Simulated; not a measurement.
# What a change of settings does to a run on GeF2

The structure comes from a relaxation in the same program, started in the fluorite type, and has space group Fm-3m. Whether it is a known phase or the ground state wasn't checked.

First run: DFT, PBE, all-electron PAW with datasets made for the crystal, scalar-relativistic.

Command: `dft run input.yaml --threads 1 --pin off --max-ram 3072MiB --backend cpu --events-out ev --progress --plain --runs-dir out` The run took about 11 s on 1 thread of a shared machine.

```yaml
crystal:
  lattice:
    - [0.0, 2.7703871397, 2.7703871397]
    - [2.7703871397, 0.0, 2.7703871397]
    - [2.7703871397, 2.7703871397, 0.0]
  atoms:
    - { symbol: Ge, position: [0.0, 0.0, 0.0] }
    - { symbol: F, position: [0.25, 0.25, 0.25] }
    - { symbol: F, position: [0.75, 0.75, 0.75] }
kpoints:
  mp_grid: { grid: [11, 11, 11] }
  band_path:
    path:
      - [0.0, 0.0, 0.0]
      - [0.5, 0.0, 0.5]
      - [0.625, 0.25, 0.625]
      - [0.375, 0.375, 0.75]
      - [0.0, 0.0, 0.0]
      - [0.5, 0.5, 0.5]
      - [0.5, 0.25, 0.75]
      - [0.5, 0.0, 0.5]
    npoints: 8
scf:
  occupations: { method: fermi_dirac, width: 0.03 }
hamiltonian:
  xc: pbe
  pseudopotentials: { kind: all_electron, datasets: crystal }
output:
  forces: true
  stress: true
  eigenvalues: true
  efg: { contact_densities: true }
```

Result: converged; pressure 0.02 GPa; gap on the k mesh 3.82 eV (the mesh can miss the band edges); 12 SCF iterations.

The input is then changed:

```diff
@@ -23,4 +23,6 @@
 scf:
   occupations: { method: fermi_dirac, width: 0.03 }
+  mixing: { preconditioner: kerker_dos }
+  lower_state_search: full
 hamiltonian:
   xc: pbe
```

Q: What does the second run give?

A: It was cut off at the time limit (14 SCF iterations).
